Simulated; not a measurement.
Theory: DFT PBE, scalar-relativistic, plane waves, PAW. All cells share a 420 eV cutoff and Γ-centred k meshes spaced at most about 0.3 Å⁻¹ (about 0.25 or finer for metals, 2π included). No spin polarisation in the final relaxations.

Each of these unrelaxed guesses is relaxed in cell and atoms within its symmetry. A guess keeps its type if space group and coordination stay and the shape of the cell changes little (axis ratios within about 15 %, angles within 6°); the volume may change.

1. ZrWS3

```cif
data_structure
_symmetry_space_group_name_H-M 'Cmmm'
_symmetry_Int_Tables_number 65
_cell_length_a 6.7863
_cell_length_b 7.5613
_cell_length_c 4.2665
_cell_angle_alpha 90.000
_cell_angle_beta 90.000
_cell_angle_gamma 90.000
_cell_volume 218.93
loop_
_atom_site_label
_atom_site_type_symbol
_atom_site_symmetry_multiplicity
_atom_site_Wyckoff_symbol
_atom_site_fract_x
_atom_site_fract_y
_atom_site_fract_z
_atom_site_occupancy
Zr1 Zr 2 d 0.00000 0.00000 0.50000 1
W1 W 2 b 0.50000 0.00000 0.00000 1
S1 S 4 i 0.50000 0.23394 0.00000 1
S2 S 2 a 0.00000 0.00000 0.00000 1
```

2. Sc2Si2Se

```cif
data_structure
_symmetry_space_group_name_H-M 'P-6m2'
_symmetry_Int_Tables_number 187
_cell_length_a 4.2049
_cell_length_b 4.2049
_cell_length_c 6.4376
_cell_angle_alpha 90.000
_cell_angle_beta 90.000
_cell_angle_gamma 120.000
_cell_volume 98.57
loop_
_atom_site_label
_atom_site_type_symbol
_atom_site_symmetry_multiplicity
_atom_site_Wyckoff_symbol
_atom_site_fract_x
_atom_site_fract_y
_atom_site_fract_z
_atom_site_occupancy
Sc1 Sc 2 h 0.33333 0.66667 0.68129 1
Si1 Si 2 g 0.00000 0.00000 0.14759 1
Se1 Se 1 e 0.66667 0.33333 0.00000 1
```

3. Cd2HgTe3

```cif
data_structure
_symmetry_space_group_name_H-M 'P-3m1'
_symmetry_Int_Tables_number 164
_cell_length_a 4.3840
_cell_length_b 4.3840
_cell_length_c 10.7385
_cell_angle_alpha 90.000
_cell_angle_beta 90.000
_cell_angle_gamma 120.000
_cell_volume 178.74
loop_
_atom_site_label
_atom_site_type_symbol
_atom_site_symmetry_multiplicity
_atom_site_Wyckoff_symbol
_atom_site_fract_x
_atom_site_fract_y
_atom_site_fract_z
_atom_site_occupancy
Cd1 Cd 2 d 0.33333 0.66667 0.66667 1
Hg1 Hg 1 a 0.00000 0.00000 0.00000 1
Te1 Te 1 b 0.00000 0.00000 0.50000 1
Te2 Te 2 d 0.33333 0.66667 0.16667 1
```

Question: Which keep their type?

Answer: Guess 3 keeps its type.

| guess | kept | start group | end group | V start (Å³/atom) | V end | b/a and c/a, end over start | nearest neighbours start | nearest neighbours end |
| --- | --- | --- | --- | --- | --- | --- | --- | --- |
| 1 | no | Cmmm | Cmmm | 21.9 | 24.4 | 2.08, 1.61 | S 2/4, W 2, Zr 2 | S 3/4, W 4, Zr 2 |
| 2 | no | P-6m2 | P-6m2 | 19.7 | 20.3 | 1.00, 1.85 | Sc 4, Se 6, Si 1 | Sc 6, Se 6, Si 1 |
| 3 | yes | P-3m1 | P-3m1 | 29.8 | 28.9 | 1.00, 1.00 | Cd 6, Hg 6, Te 6 | Cd 6, Hg 6, Te 6 |

Neighbours count within 15 % of an atom's shortest distance; end groups are read at 0.02 Å (0.05 Å in metals).

These runs have no spin–orbit coupling, which can matter for Hg, Te and W. Cells relaxed within their symmetry can be saddle points.

In counts of neighbours, a slash parts the counts of unlike sites.

Cost: 3 of the runs behind this (PBE cell relaxation; inputs of 5 to 6 atoms) took 79 s to 3.3 min of wall time each, on one thread of Arm Neoverse V1 or Arm Neoverse V2. Launch command: `dft run input.yaml --threads 1 --pin off --max-ram 2560MiB --backend cpu --events-out ev --progress --plain --runs-dir out`. The hosts were shared with other jobs. The program was a development build.
